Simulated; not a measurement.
This guess for ScAl₅N₆ is about to be relaxed.

```cif
data_structure
_symmetry_space_group_name_H-M 'Pmmm'
_symmetry_Int_Tables_number 47
_cell_length_a 3.3413
_cell_length_b 4.7253
_cell_length_c 10.0238
_cell_angle_alpha 90.000
_cell_angle_beta 90.000
_cell_angle_gamma 90.000
_cell_volume 158.26
loop_
_atom_site_label
_atom_site_type_symbol
_atom_site_symmetry_multiplicity
_atom_site_Wyckoff_symbol
_atom_site_fract_x
_atom_site_fract_y
_atom_site_fract_z
_atom_site_occupancy
Sc1 Sc 1 h 0.50000 0.50000 0.50000 1
Al1 Al 1 a 0.00000 0.00000 0.00000 1
Al2 Al 2 q 0.00000 0.00000 0.33333 1
Al3 Al 2 t 0.50000 0.50000 0.83333 1
N1 N 2 r 0.00000 0.50000 0.33333 1
N2 N 2 s 0.50000 0.00000 0.83333 1
N3 N 1 e 0.00000 0.50000 0.00000 1
N4 N 1 d 0.50000 0.00000 0.50000 1
```

Computed with an electronic-structure code, DFT PBE, scalar-relativistic, plane waves, PAW. Cutoff 420 eV, Gaussian smearing, Γ-centred meshes. Cell and atoms relax first on a coarse mesh and then on a converged one. In between, the cell is made exact in the group found at 0.06 Å. The steps can't lower the symmetry of their start. No spin polarisation.

A guess keeps its type if space group and coordination stay and the shape of the cell changes little (axis ratios within about 15 %, angles within 6°); the volume may change.

**Question.** Does it keep its structure type, or change into something else?

**Answer.** It keeps its type. The symmetry stays Pmmm (No. 47). The volume per atom shrinks by 31.7 %, from 13.2 to 9.0 Å³. The shortest distance goes from 2.36 Å (Al–N and Sc–N) to 2.00 Å (Al–N). Counting neighbours within 15 % of an atom's shortest distance, the start has Al 6, N 6, Sc 6 and the end Al 6, N 6, Sc 6.

Formation energies are uncorrected and refer to the elements' standard structures at the same level (N₂ as a molecule).

**Question.** At what energy does it end?

**Answer.** −1.241 eV/atom.

The last run used a 10×6×4 mesh (in the run's order of axes) for its 12-atom cell and Gaussian smearing of 0.02 eV. A structure relaxed within its symmetry needn't be a true minimum. Another cell of ScAl5N6 relaxed alike, in P-3m1, lies 19 meV/atom lower, so this cell isn't the stable form at this level.

Wall time of the runs with 12 atoms in the input, where recorded: PBE single point, 18 s; PBE cell relaxation (3 runs), 82 s to 3.4 min each. They ran on one thread of Intel Xeon at 2.5 GHz (Skylake/Cascade Lake). Launch command: `dft run input.yaml --threads 1 --pin off --max-ram 2560MiB --backend cpu --events-out ev --progress --plain --runs-dir out`. Each time covers all that its run computed. The hosts were shared, so the times are rough. The program was a development build.
